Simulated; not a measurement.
input.yaml

```yaml
crystal:
  lattice:
    - [-2.8732237473, 2.8732237473, 2.8732237473]
    - [2.8732237473, -2.8732237473, 2.8732237473]
    - [2.8732237473, 2.8732237473, -2.8732237473]
  atoms:
    - { symbol: Rb, position: [0.0, 0.0, 0.0] }
hamiltonian:
  xc: pbe
  pseudopotentials:
    kind: paw
    paw:
      Rb: "pseudopotentials/Rb.paw"
basis:
  ecutwfc: 420
  fft_grid_basis: typed
kpoints:
  mp_grid: { grid: [13, 13, 13], shift: [0, 0, 0] }
magnetization:
  spin_polarized: false
scf:
  occupations: { method: fermi_dirac, width: 0.1 }
output:
  stress: true
```

and its output:

```
Engine: dft, x86_64-unknown-linux-gnu
Pseudopotentials: kind: paw
Pseudopotential: Rb, paw, valence charge 9, recommended cutoff 420 eV (normal) 
Functional definition: PBE
  parameter kappa = 0.804
  parameter beta = 0.06672455060314922
  exchange = pbe_x(kappa = kappa, mu = beta*pi^2/3)
  correlation = pbe_c(beta = beta)
Crystal: 1 atoms, lattice volume = 94.879 Å³
Basis set: ecut = 420 eV, 1865 PW (Γ)
Bands: 9, of which v1, the nominal top of the filled ones, is band 5 counted from 1 (4 counted from 0)
Symmetry: 48 space group operations
Space group: Im-3m (ITA 229), of the structure as read, at distance tolerance 4.6e-5 Å
k-points: 84 of 2197
Non-local potential: Rb, projectors of the file, l = 0: 3, l = 1: 2, l = 2: 2
PAW form: soft (Blöchl's): semilocal exchange-correlation on the pseudo side does not see the compensation charge
PAW one-centre angular grid: Rb, 110 points (default); XC on 64 Gauss nodes
Initial density: superposition of atomic densities (neutral atoms: chi_scale 0, normalization atom), corrected by the library's trained network
Initial wavefunctions: pseudopotential atomic-orbital guess
Functional: x = pbe(κ = 0.804, μ = 0.2195149727645171), c = pbe(β = 0.06672455060314922)
SCF iter   1: F=—  HF=-3267.362693 eV  |F-HF|=—  |Δ(HF+E_count)|=         —  Δρ=1.39e-4  dr2=8.82e-6  ethr=1.77e-3  ⟨swp⟩=7.5  Hψ=6344  notcnv=0
SCF iter   2: F=—  HF=-3267.363363 eV  |F-HF|=—  |Δ(HF+E_count)|=   6.70e-4  Δρ=1.01e-4  dr2=1.08e-5  ethr=9.80e-8  ⟨swp⟩=3.7  Hψ=2361  notcnv=0
SCF iter   3: F=—  HF=-3267.363369 eV  |F-HF|=—  |Δ(HF+E_count)|=   6.21e-6  Δρ=4.70e-5  dr2=3.87e-6  ethr=9.80e-8  ⟨swp⟩=2.1  Hψ=968  notcnv=0
SCF iter   4: F=—  HF=-3267.363373 eV  |F-HF|=—  |Δ(HF+E_count)|=   3.79e-6  Δρ=1.73e-5  dr2=6.35e-7  ethr=4.30e-8  ⟨swp⟩=1.7  Hψ=840  notcnv=0
SCF iter   5: F=—  HF=-3267.363373 eV  |F-HF|=—  |Δ(HF+E_count)|=   2.87e-7  Δρ=1.12e-5  dr2=1.52e-7  ethr=7.06e-9  ⟨swp⟩=1.6  Hψ=809  notcnv=0
SCF iter   6: F=-3267.363373 eV  HF=-3267.363373 eV  |F-HF|=1.06e-9  |Δ(HF+E_count)|=   4.25e-8  Δρ=5.66e-6  dr2=4.04e-8  ethr=1.11e-9  ⟨swp⟩=4.0  Hψ=2144  notcnv=0
SCF 1 converged in 6 iterations: F = -3267.363373 eV  dr2 = 4.04e-8
SCF converged after 6 iterations
Free energy (F): -3267.363373 eV
Harris-Foulkes:  -3267.363373 eV  (|F-HF|=1.06e-9)
Internal energy: -3267.333006 eV  (E = F + TS)
E sigma→0 (E₀):  -3267.348190 eV
Entropy (-TS):   -0.030367 eV (-30.367 meV/atom)
Fermi energy:    1.772817 eV
--- Per-component energies (eV) ---
  E_band       = -120.622632
  E_kinetic    = 190.672541
  E_local      = -717.223948  (includes V_loc(G=0)·N_el)
  E_nonlocal   = 173.538734
  E_hartree    = 202.217838
  E_xc         = -129.193302
  E_vxc        = -135.075389  (∫ρ·V_xc dr)
  E_paw        = -2618.012563  (= ΣΔE_a)
  E_vpaw       = -36.966469  (= ΣTr[D̂ρ^β])
  E_aug_tail   = -0.000001  (compensation charges beyond the density's cutoff)
  E_ewald      = -369.332304
  E_smearing   = -0.030367  (= −TS)
  E_closure    = -0.000000  (closes the sum)
  Σ components = -3267.363373   (vs F -3267.363373, Δ=0.00e0)
--- Stress (GPa, compression-positive) ---
       -0.098477       0.000000      -0.000000
        0.000000      -0.098477       0.000000
        0.000000       0.000000      -0.098477
  P = ⅓ Tr σ = -0.0985 GPa (-0.985 kbar)
```

Timing: the PBE equation of state behind this took 5.3 s (wall time) on one thread (processor not recorded). The program was a development build.
